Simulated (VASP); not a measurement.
The system is CeO.

```
Ce O
1.0
     2.88810    0.00000    0.00000
     0.00000    2.88810    0.00000
     0.00000    0.00000    2.88810
Ce O
1 1
Direct
  0.00000 0.00000 0.00000
  0.50000 0.50000 0.50000
```

The cell comes from a database or a generator and needn't be the stable form of this composition.

Base run:

* Program: VASP 6.6.1
* Functional: PBEsol
* Potentials or basis: VASP PAW PBE potentials, release 64 (Ce, O)
* Cutoff: 520 eV
* k mesh: 7 × 7 × 7
* Occupations: gaussian, width 0.05 eV
* Spin: no spin polarisation
* Hubbard terms: Ce f U = 5 eV

Its results: band gap on the k mesh none (metal or under the smearing width); pressure 43.1 GPa.

**Question.** The run is repeated on the same cell with these changes: spin from no spin polarisation to collinear spin, random start; further incar settings from ALGO = Normal; EDIFF = 1e-06; NBANDS = 16 to ALGO = Normal; EDIFF = 1e-06; NBANDS = 20. What comes out?

**Answer.** Band gap on the k mesh none (metal or under the smearing width); pressure 45.3 GPa; net moment -0.94 μB per cell; site moments Ce -0.91; O +0.02 μB.

Caveats: the pressure on the cell as given is tens of GPa; the PAW data sets were made with another functional, which shifts forces and pressure a little; U without spin polarisation on a metal has little footing (some runs); the magnetic or orbital state may not be the lowest (some runs); spin-orbit coupling is left out, which moves the levels of the heavy elements (some runs).

Not every run made on this cell is shown here.

Time and hardware: of two timed runs behind this (PBEsol+U single point; inputs of 2 atoms), the shorter took 10 s of wall time and the longer 22 s, on one MPI rank of Intel Xeon Platinum 8488C (Sapphire Rapids). Launch command: `mpirun -np 1 vasp_std > vasp.out`. The hosts were shared with other jobs.
